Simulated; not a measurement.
**Nb₄Si₄Ir₃: reading a single point**

```xyz
11
Lattice="6.3596 0.0565 0.0527 0.0335 3.8376 -0.0187 0.0598 -0.0358 7.2585" Properties=species:S:1:pos:R:3 pbc="T T T"
Si    4.6725    0.9743    2.8166
Si    5.0097    2.9572    6.3946
Si    1.1198    0.9919    0.9494
Si    1.8018    2.8560    4.5800
Nb    6.3433    1.0894    4.9413
Nb    3.2661    3.0044    1.2881
Nb    3.0596    1.2258    6.0394
Nb    0.2028    2.7207    2.4448
Ir    2.3520    1.0654    3.2449
Ir    1.0349    2.8583    6.7981
Ir    4.0985    2.9257    4.3044
```

The numbers come from plane-wave PAW DFT: PBE, no spin polarisation, 420 eV, 3×5×3 (shifted by 0, 0.5, 0 steps) k points, gaussian occupations (width 0.0795 eV). Nothing was relaxed.

**Electronic structure.** It is a metal, with about 6.8 states/eV a cell as the mean within 0.25 eV of the Fermi level, mostly Nb d (60 %) and Ir d (22 %).
**Forces.** The largest is on Ir11: 3.41 eV/Å, components (1.61, 0.81, -2.89). It makes 126° with the line to a nearest neighbour, Si2 at 2.28 Å.
**Formation energy.** -0.53 eV an atom against the elements' usual phases (free molecules for gases, crystals otherwise, with no correction for O₂ or N₂), so it is bound against them; other compounds may still compete. Relaxing would lower it.
**Stress.** The pressure is 3.4 GPa (compression positive), so with the atoms held at these fractions the cell would first expand; the forces are large, so a full relaxation may end otherwise. The principal stresses -1.0, 3.3, 7.8 GPa differ, so its shape would change too.

Origin: a cell with a point defect, so it need not be a known compound. Caveats: the k mesh is coarse if the cell is a metal; atoms or cell far from equilibrium.

Time and hardware: the run behind this (11 atoms in its input) took 29 s of wall time on one thread (processor not recorded). The program was a development build.
